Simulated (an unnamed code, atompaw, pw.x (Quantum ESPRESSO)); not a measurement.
## pw.x on bcc Zr: one setting changed

Potential: PAW, atompaw 4.2.0.5, PBEsol; core [Ar] 3d10 4s2, reference 4p6 4d2 5s2 5p0; waves: 5s (bound): rc 3.00 bohr; 5s channel at 1.25 Ry: rc 3.00 bohr; 4p (bound): rc 2.25 bohr; 5p (bound, empty): rc 3.00 bohr; 4d (bound): rc 3.00 bohr; 4d channel at 0.25 Ry: rc 1.90 bohr; 4f channel at 0.15 Ry: rc 3.00 bohr; local part: bessel scheme, radius 2.80 bohr; core correction: smooth core density matched at 2.90 bohr; augmentation: besselshape compensation charge, radius 2.45 bohr; PAW radius 3.00 bohr; waves and projectors: custom rrkj gramschmidtortho.

The reference run (k-mesh 13³, cutoffs 40/400 Ry, Fermi–Dirac 0.01 Ry, mixing_beta 0.4, conv_thr 1e-9, no spin) gives -0.40 GPa at 22.176 Å³/atom, where all-electron LAPW gives -0.86 GPa. This run, with its own iteration cap, changes tot_charge to 3, a wrong or extreme entry chosen on purpose.

```
&control
  calculation='scf', prefix='x', pseudo_dir='./', outdir='./tmp', tstress=.true., disk_io='none'
/
&system
  ibrav=0, nat=1, ntyp=1, ecutwfc=40, ecutrho=400, nbnd=12,
  occupations='smearing', smearing='fd', degauss=0.01, tot_charge=3
/
&electrons
  conv_thr=1e-09, mixing_beta=0.4, electron_maxstep=70
/
ATOMIC_SPECIES
Zr 1.0 Zr.UPF
CELL_PARAMETERS angstrom
  -1.76986880 1.76986880 1.76986880
  1.76986880 -1.76986880 1.76986880
  1.76986880 1.76986880 -1.76986880
ATOMIC_POSITIONS crystal
Zr 0.0000 0.0000 0.0000
K_POINTS automatic
13 13 13 0 0 0
```

```bash
pw.x < Zr.scf.in > Zr.scf.out
```

**Question.** How does the run end?

**Answer.** It converges in 9 iterations; the free energy moves by -39.23 eV/atom and the pressure by -319.20 GPa. The cell is charged against a uniform background, so energy and pressure depend on the zero of the potential and are not those of the crystal.

```
Message from routine setup:
     using ibrav=0 with symmetry is DISCOURAGED, use correct ibrav instead
     lattice parameter (alat)  =       5.7930  a.u.
     unit-cell volume          =     149.6511 (a.u.)^3
     number of electrons       =         7.00
     number of Kohn-Sham states=           12
     kinetic-energy cutoff     =      40.0000  Ry
     charge density cutoff     =     400.0000  Ry
     scf convergence threshold =      1.0E-09
     Exchange-correlation= SLA PW PSX PSC
     number of k points=    84  Fermi-Dirac smearing, width (Ry)=  0.0100
     iteration #  1     ecut=    40.00 Ry     beta= 0.40
     total energy              =    -275.94361280 Ry
     estimated scf accuracy    <       0.91123338 Ry
     iteration #  2     ecut=    40.00 Ry     beta= 0.40
     total energy              =    -275.89104687 Ry
     estimated scf accuracy    <       0.15336224 Ry
     iteration #  3     ecut=    40.00 Ry     beta= 0.40
     total energy              =    -275.92852384 Ry
     estimated scf accuracy    <       0.00180523 Ry
     [... 3 iterations left out ...]
     iteration #  7     ecut=    40.00 Ry     beta= 0.40
     total energy              =    -275.93024191 Ry
     estimated scf accuracy    <          7.7E-09 Ry
     iteration #  8     ecut=    40.00 Ry     beta= 0.40
     total energy              =    -275.93024192 Ry
     estimated scf accuracy    <       0.00000001 Ry
     iteration #  9     ecut=    40.00 Ry     beta= 0.40
     the Fermi energy is    13.0840 ev
!    total energy              =    -275.93024193 Ry
     estimated scf accuracy    <          2.9E-11 Ry
     smearing contrib. (-TS)   =      -0.00582148 Ry
     The total energy is F=E-TS. E is the sum of the following terms:
     one-electron contribution =      -6.66410864 Ry
     hartree contribution      =       6.23848533 Ry
     xc contribution           =      -6.39101546 Ry
     ewald contribution        =     -54.40514592 Ry
     one-center paw contrib.   =    -214.70263574 Ry
     convergence has been achieved in   9 iterations
          total   stress  (Ry/bohr**3)                   (kbar)     P=    -3196.00
     Message from routine punch:
     Nothing written, as per user request (disk_io='none')
```

The run took about 16 s on one core of a shared host (Intel(R) Xeon(R) Platinum 8488C, 96 threads, 744 GiB, load 27).

Quantum ESPRESSO was version 7.5.
